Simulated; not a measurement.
Level of theory: DFT PBE, scalar-relativistic, plane waves, PAW. All cells share a 420 eV cutoff and Γ-centred k meshes spaced about 0.3 Å⁻¹ or finer (0.25 for metals, 2π included). No spin polarisation.

These are static total energies at zero pressure.

Two forms of SiTe7 were relaxed alike.

A. Space group P4mm (No. 99), tetragonal, a = 8.040 Å, c = 4.759 Å. Si has 4 Te at 2.73 Å; around Te on a site of symmetry m lie 1 Si at 2.73 Å and 3 Te at 2.99–3.13 Å; around Te on a site of symmetry 4mm lie 4 Te at 3.13 Å; Te on a site of symmetry 2mm is surrounded by 4 Te at 2.99 Å.

B. Space group R3m (No. 160), trigonal, a = 8.795 Å, c = 11.530 Å. Around Si lie 3 Te at 2.75 Å; Te on a site of symmetry m is surrounded by 1 Si at 2.75 Å and 4 Te at 3.15–3.23 Å; around Te on a second site of symmetry m lie 6 Te at 3.15–3.23 Å; Te on a site of symmetry 3m is surrounded by 6 Te at 3.18–3.19 Å.

Question: Which would you expect to be lower, and how large is the difference?

Answer: B is lower, by 117 meV/atom. A has space group P4mm (No. 99), 38.5 Å³/atom and no gap on its mesh; B has space group R3m (No. 160), 32.2 Å³/atom and no gap. Counting Te atoms around Si (those within 1.25 times the shortest such distance or 1.15 times the sum of covalent radii, 1.27 where that leaves under three), A has Si 4 and B has Si 3. A holds Te–Te nets (shortest 2.99 Å); in B the shortest Te–Te distance is 3.15 Å, near bonding range too. Even the lower one lies +0.12 eV/atom against the reference forms of the elements (uncorrected), so neither is stable at this level. Both come from trial cells of a structure search.

Weakly bound directions are ill-defined at this level, which has no dispersion term (P4mm), and this can change margins and order among such cells. These runs have no spin–orbit coupling, which can matter for Te. The zero gap of P4mm may come from the functional, which often closes small gaps, or the cell may be a true semimetal. With atoms moved at random, B ended within 5 meV/atom of its own energy, in a cell of lower symmetry. Other cells relaxed within their symmetry can be saddle points.

Wall time of the runs, where recorded: PBE cell relaxation (2 runs, 8 atoms), 6 to 11 min each on one thread; PBE phonon run, 13 min on 3 threads. They ran on Intel Xeon Platinum 8259CL (Skylake/Cascade Lake). Launch command of the longest: `dft run input.yaml --threads 3 --pin off --max-ram 7680MiB --backend cpu --events-out ev --progress --plain --runs-dir out`. Each time covers all that its run computed. The hosts were shared with other jobs. The program was a development build.
